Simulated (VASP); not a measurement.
Crystal: CdAu.

```xyz
2
Lattice="0.0000 2.5528 2.5528 2.5528 0.0000 2.5528 2.5528 2.5528 0.0000" Properties=species:S:1:pos:R:3 pbc="T T T"
Cd    0.0000    0.0000    0.0000
Au    2.5528    2.5528    2.5528
```

The cell was built by a generator and needn't be a form met in nature.

Base run:

* Program: VASP 6.6.1
* Functional: revPBE
* Potentials or basis: VASP PAW PBE potentials, release 64 (Cd, Au)
* Cutoff: 520 eV
* k mesh: 6 × 6 × 6
* Occupations: methfessel-paxton, width 0.0687 eV
* Spin: no spin polarisation

Its results: band gap on the k mesh none (metal or under the smearing width); pressure 52.1 GPa.

Q: The run is repeated on the same cell with these changes: functional from revPBE to PBE; further incar settings from ALGO = Normal; EDIFF = 1e-06; NBANDS = 18 to ALGO = Fast; EDIFF = 1e-06; NBANDS = 18. What comes out?

A: Band gap on the k mesh none (metal or under the smearing width); pressure 49.1 GPa.

Caveats: the pressure on the cell as given is tens of GPa; the PAW data sets were made with another functional, which shifts forces and pressure a little (some runs).

Wall-clock times with 2 atoms in the input: revPBE single point, 16 s; PBE single point, 26 s. They ran on one MPI rank of AMD EPYC 7R43 (Zen 3). Launch command: `mpirun -np 1 vasp_std > vasp.out`. This isn't a like-for-like benchmark. The hosts were shared, so the times are rough.
